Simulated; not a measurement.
# BiSbS4 polymorphs, one row open

Computed with DFT PBE, scalar-relativistic, plane waves, PAW. All cells share a 420 eV cutoff and Γ-centred k meshes spaced at most about 0.3 Å⁻¹ (about 0.25 or finer for metals, 2π included). No spin polarisation.

All energies are static (0 K, no zero-point motion). Rows are sorted by volume; energies count from the lowest form computed. Coordination counts S atoms around Bi and Sb (those within 1.25 times the shortest such distance or 1.15 times the sum of covalent radii, 1.27 where that leaves under three; the shortest distance is added where it exceeds 1.18 times the sum of covalent radii). The table shows 5 of 11 forms computed.

| row | form | source | atoms | coordination | V (Å³/atom) | gap on mesh (eV) | ΔE (meV/atom) |
| --- | --- | --- | --- | --- | --- | --- | --- |
| 1 | F-43m | invented | 6 | Bi 12 from 3.3 Å, Sb 12 from 3.3 Å | 20.2 | 0 | 881 |
| 2 | P6/mmm | invented | 6 | Bi 12 from 3.2 Å, Sb 12 from 3.1 Å | 20.9 | 0 | 602 |
| 3 | P-6m2 | invented | 6 | Bi 6, Sb 6 | 23.9 | 0 | ? |
| 4 | I4_1/a | invented | 12 | Bi 8, Sb 4 | 25.0 | 0.43 | 79 |
| 5 | P2/m | invented | 6 | Bi 6, Sb 6 | 29.1 | 0 | 0 |

The cell of row 3:

```cif
data_structure
_symmetry_space_group_name_H-M 'P-6m2'
_symmetry_Int_Tables_number 187
_cell_length_a 3.8250
_cell_length_b 3.8250
_cell_length_c 11.3385
_cell_angle_alpha 90.000
_cell_angle_beta 90.000
_cell_angle_gamma 120.000
_cell_volume 143.66
loop_
_atom_site_label
_atom_site_type_symbol
_atom_site_symmetry_multiplicity
_atom_site_Wyckoff_symbol
_atom_site_fract_x
_atom_site_fract_y
_atom_site_fract_z
_atom_site_occupancy
Sb1 Sb 1 b 0.00000 0.00000 0.50000 1
Bi1 Bi 1 e 0.66667 0.33333 0.00000 1
S1 S 2 g 0.00000 0.00000 0.15266 1
S2 S 2 i 0.66667 0.33333 0.35421 1
```

Q: Estimate the missing energy, and say where the row ranks.

A: 251 meV/atom, which puts it above row 4 and below row 2. Counting S atoms around Bi and Sb, row 3 and the lowest form (row 5) both have Bi 6, Sb 6.

An observed structure of this formula, if there is one, may be missing.

No dispersion correction is applied, so the spacing and binding between layers, chains or molecules are poorly described (P2/m, P-6m2), and this can change margins and order among such cells. These runs have no spin–orbit coupling, which can matter for Bi and Sb. Kohn–Sham gaps at this level usually fall short of measured ones. The missing spin–orbit coupling can work the other way here. The zero gap of P2/m, P-6m2, P6/mmm, F-43m may come from the functional, which often closes small gaps. Cells relaxed within their symmetry can be saddle points. Some types were kept out of the candidates beforehand, so the set may lack a known form.
